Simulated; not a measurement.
Input

```yaml
crystal:
  lattice:
    - [2.7061118081, 0.0, 0.0]
    - [0.0, 2.7061118081, 0.0]
    - [0.0, 0.0, 2.7061118081]
  atoms:
    - { symbol: Al, position: [0.0, 0.0, 0.0] }
hamiltonian:
  xc: r2scan0
  pseudopotentials:
    kind: paw
    paw:
      Al: "pseudopotentials/Al.paw"
basis:
  ecutwfc: 500
  fft_grid_basis: typed
kpoints:
  mp_grid: { grid: [6, 6, 6], shift: [0, 0, 0] }
magnetization:
  spin_polarized: false
scf:
  occupations: { method: fermi_dirac, width: 0.1 }
```

Terminal output

```
Engine: dft, aarch64-unknown-linux-gnu
Pseudopotentials: kind: paw
Pseudopotential: Al, paw, valence charge 3, recommended cutoff 500 eV (meta_gga) 
Functional definition: r2SCAN0
  parameter a = 0.25
  parameter k0 = 0.174
  parameter k1 = 0.065
  parameter a1 = 4.9479
  exchange = (1 - a)*r2scan_x(k0 = k0, k1 = k1, a1 = a1) + a*exact_x
  correlation = r2scan_c
Crystal: 1 atoms, lattice volume = 19.817 Å³
Basis set: ecut = 500 eV, 485 PW (Γ), exchange–correlation on 80×80×80 points (64 copies of the dense FFT grid, shifted against one another)
Bands: 6, of which v1, the nominal top of the filled ones, is band 2 counted from 1 (1 counted from 0)
Symmetry: 48 space group operations
Space group: Pm-3m (ITA 221), of the structure as read, at distance tolerance 2.7e-5 Å
k-points: 20 of 216
Non-local potential: Al, projectors of the file, l = 0: 2, l = 1: 2, l = 2: 1
PAW form: soft (Blöchl's): semilocal exchange-correlation on the pseudo side does not see the compensation charge
PAW frozen core: Al, regenerated for the run's functional, and the local potential with it (the file was generated under x = pbe(κ = 0.804, μ = 0.2195149727645171), c = pbe(β = 0.06672455060314922))
PAW one-centre angular grid: Al, 302 points (default); XC on 160 Gauss nodes
Initial density: superposition of atomic densities (neutral atoms: chi_scale 0, normalization atom), corrected by the library's trained network
Initial wavefunctions: pseudopotential atomic-orbital guess
Functional: x = r2scan, c = r2scan; τ floored in thin density (d = 2e-4 eV/Å³), warm-up for x = 0.75 r2scan + 0.25 exact, c = r2scan; τ floored in thin density (d = 2e-4 eV/Å³)
SCF iter   1: F=—  HF=-539.868890 eV  |F-HF|=—  |Δ(HF+E_count)|=         —  Δρ=3.97e-3  dr2=4.65e-3  dr2_τ=2.74e-3  ethr=1.77e-3  ⟨swp⟩=7.3  Hψ=642  notcnv=0
SCF iter   2: F=—  HF=-539.879090 eV  |F-HF|=—  |Δ(HF+E_count)|=   1.02e-2  Δρ=2.13e-3  dr2=1.18e-3  dr2_τ=3.36e-6  ethr=1.55e-4  ⟨swp⟩=3.1  Hψ=275  notcnv=0  defer=1
iter 3 solved again at ethr=1.03e-7 eV; its pass at ethr=3.93e-5 eV (dr2=3.10e-6 eV) is discarded
SCF iter   3: F=—  HF=-539.879261 eV  |F-HF|=—  |Δ(HF+E_count)|=   1.70e-4  Δρ=1.37e-4  dr2=2.71e-6  dr2_τ=1.09e-7  ethr=1.03e-7  ⟨swp⟩=3.7  Hψ=377  notcnv=0
eigensolver tolerance schedule: the retry pair's looser diagonalisation over-reported the residual by 0.14 of it (diagonalisation noise at 0.14 of the residual, at the tolerance the schedule requests for it); recorded, not acted on — ethr = c·dr2/N_el stays at c = 1.0e-1
SCF iter   4: F=—  HF=-539.879274 eV  |F-HF|=—  |Δ(HF+E_count)|=   1.34e-5  Δρ=5.68e-5  dr2=5.24e-7  dr2_τ=4.40e-9  ethr=9.03e-8  ⟨swp⟩=2.8  Hψ=178  notcnv=0
SCF iter   5: F=—  HF=-539.879276 eV  |F-HF|=—  |Δ(HF+E_count)|=   1.65e-6  Δρ=5.24e-6  dr2=3.96e-9  dr2_τ=2.54e-11  ethr=1.75e-8  ⟨swp⟩=3.1  Hψ=191  notcnv=0
SCF iter   6: F=-539.879276 eV  HF=-539.879276 eV  |F-HF|=5.93e-10  |Δ(HF+E_count)|=   9.59e-9  Δρ=1.09e-6  dr2=1.38e-10  dr2_τ=1.24e-12  ethr=1.32e-10  ⟨swp⟩=2.8  Hψ=182  notcnv=0
SCF 1 converged in 6 iterations: F = -539.879276 eV  dr2 = 1.38e-10
Initial density: handed on by an earlier stage of this run
Initial wavefunctions: those handed on with the density
Functional: x = 0.75 r2scan + 0.25 exact, c = r2scan; τ floored in thin density (d = 2e-4 eV/Å³)
Frozen-core exchange: fock
iter 1 solved again at ethr=2.46e-5 eV; its pass at ethr=1.00e-1 eV (dr2=7.38e-4 eV) is discarded
SCF iter   1: F=—  HF=-539.615532 eV  |F-HF|=—  |Δ(HF+E_count)|=         —  Δρ=1.55e-3  dr2=2.61e-3  dr2_τ=9.42e-7  ethr=2.46e-5  ⟨swp⟩=4.5  Hψ=661  notcnv=0
SCF iter   2: F=—  HF=-539.615344 eV  |F-HF|=—  |Δ(HF+E_count)|=   1.88e-4  Δρ=7.15e-4  dr2=2.01e-3  dr2_τ=2.46e-7  ethr=2.45e-5  ⟨swp⟩=1.9  Hψ=152  notcnv=0
SCF iter   3: F=—  HF=-539.615348 eV  |F-HF|=—  |Δ(HF+E_count)|=   3.59e-6  Δρ=4.60e-5  dr2=2.94e-7  dr2_τ=2.28e-9  ethr=5.10e-6  ⟨swp⟩=1.9  Hψ=152  notcnv=0
SCF iter   4: F=-539.615351 eV  HF=-539.615351 eV  |F-HF|=4.58e-8  |Δ(HF+E_count)|=   2.84e-6  Δρ=1.73e-5  dr2=2.96e-8  dr2_τ=1.22e-9  ethr=9.82e-9  ⟨swp⟩=3.9  Hψ=348  notcnv=0
SCF 2 converged in 4 iterations: F = -539.615351 eV  dr2 = 2.96e-8
hybrid outer 1: dexx = +3.788e-3 eV, tail = 3.75e-3 eV
Frozen-core exchange: fock
SCF iter   1: F=—  HF=-539.620521 eV  |F-HF|=—  |Δ(HF+E_count)|=         —  Δρ=2.16e-4  dr2=1.41e-4  dr2_τ=6.28e-8  ethr=6.24e-4  ⟨swp⟩=2.0  Hψ=240  notcnv=0
iter 2 solved again at ethr=3.87e-8 eV; its pass at ethr=4.91e-7 eV (dr2=1.16e-6 eV) is discarded
SCF iter   2: F=-539.621074 eV  HF=-539.621074 eV  |F-HF|=2.76e-8  |Δ(HF+E_count)|=   5.52e-4  Δρ=7.21e-5  dr2=4.71e-6  dr2_τ=6.66e-9  ethr=3.87e-8  ⟨swp⟩=2.5  Hψ=334  notcnv=0
SCF 3 stopped early in 2 iterations: F = -539.621074 eV  dr2 = 4.71e-6
hybrid outer 2: dexx = +6.589e-4 eV, tail = 5.78e-4 eV, Δε = 1.71e-1 eV (about 1.03e-2 eV left of the loop's levels)
Frozen-core exchange: fock
SCF iter   1: F=—  HF=-539.621081 eV  |F-HF|=—  |Δ(HF+E_count)|=         —  Δρ=3.49e-5  dr2=1.12e-6  dr2_τ=1.83e-9  ethr=1.75e-6  ⟨swp⟩=2.6  Hψ=252  notcnv=0
SCF iter   2: F=—  HF=-539.621081 eV  |F-HF|=—  |Δ(HF+E_count)|=   9.02e-8  Δρ=1.46e-5  dr2=9.28e-7  dr2_τ=3.14e-10  ethr=7.46e-9  ⟨swp⟩=2.1  Hψ=156  notcnv=0
iter 3 solved again at ethr=9.59e-11 eV; its pass at ethr=1.17e-9 eV (dr2=2.88e-9 eV) is discarded
SCF iter   3: F=-539.621095 eV  HF=-539.621095 eV  |F-HF|=1.04e-9  |Δ(HF+E_count)|=   1.43e-5  Δρ=3.10e-6  dr2=6.86e-9  dr2_τ=4.17e-12  ethr=9.59e-11  ⟨swp⟩=3.0  Hψ=456  notcnv=0  defer=5
SCF 4 converged in 3 iterations: F = -539.621095 eV  dr2 = 6.86e-9
hybrid outer 3: dexx = +5.869e-7 eV, tail = 9.92e-7 eV, Δε = 1.21e-2 eV (about 6.96e-4 eV left of the loop's levels)
hybrid SCF converged: 3 outer / 9 inner (+6 warm-up), last move |dexx| = 5.87e-7 eV, tail = 9.92e-7 eV
Stability not checked: this state was not tested for a lower state beside it, because the functional holds exact exchange (a hybrid, or Hartree-Fock), whose exchange loop this test does not read (fock_operator; see scf.lower_state_search)
Free energy (F): -539.621095 eV
Frozen-core exchange: fock
Harris-Foulkes:  -539.621095 eV  (|F-HF|=1.04e-9)
Internal energy: -539.614268 eV  (E = F + TS)
E sigma→0 (E₀):  -539.617681 eV
Entropy (-TS):   -0.006828 eV (-6.828 meV/atom)
Fermi energy:    5.716163 eV
--- Per-component energies (eV) ---
  E_band       = 2.875576
  E_kinetic    = 21.326448
  E_local      = 5.121700  (includes V_loc(G=0)·N_el)
  E_nonlocal   = 10.099042
  E_hartree    = 0.369874
  E_xc         = -28.055737
  E_vxc        = -22.951176  (∫ρ·V_xc dr)
  E_exx        = -4.308497  (= α·E_x^exact, valence–valence)
  E_paw        = -476.142688  (= ΣΔE_a)
  E_vpaw       = -3.540179  (= ΣTr[D̂ρ^β])
  E_aug_tail   = -0.000001  (compensation charges beyond the density's cutoff)
  E_vtau       = 0.697015  (kinetic-family band-sum trace: ∫τ·v_τ [+ j·A + Jᵃ·Aᵃ] dr)
  E_ewald      = -67.939673
  E_core_change = -0.084737  (= ΣΔE_core)
  E_smearing   = -0.006828  (= −TS)
  E_closure    = 0.000000  (closes the sum)
  Σ components = -539.621095   (vs F -539.621095, Δ=0.00e0)
--- Band table (eV; the first three rows and the last of 20) ---
  k-point 0: bands = ["-6.1020", "15.2017", "15.2017", "16.6074"]
  k-point 1: bands = ["-5.4620", "10.2145", "15.7082", "17.1146"]
  k-point 2: bands = ["-3.5347", "4.2946", "17.0440", "18.6149"]
  k-point 19: bands = ["9.6080", "9.6080", "9.6080", "12.2889"]
  guard bands above this table: 2 of the run's 6 bands. The solve was not asked for them (output.publish_guard_bands: true or output.eigenvalues: true publishes all)
```

Launched by

```sh
dft run input.yaml --threads 4 --pin off --max-ram 8192MiB --backend cpu --events-out ev --progress --plain --runs-dir out
```

On 4 threads of Arm Neoverse V1 (shared host) this took about 2.3 s of wall time and 6.4 s of CPU time, with 0.59 GiB at the peak.
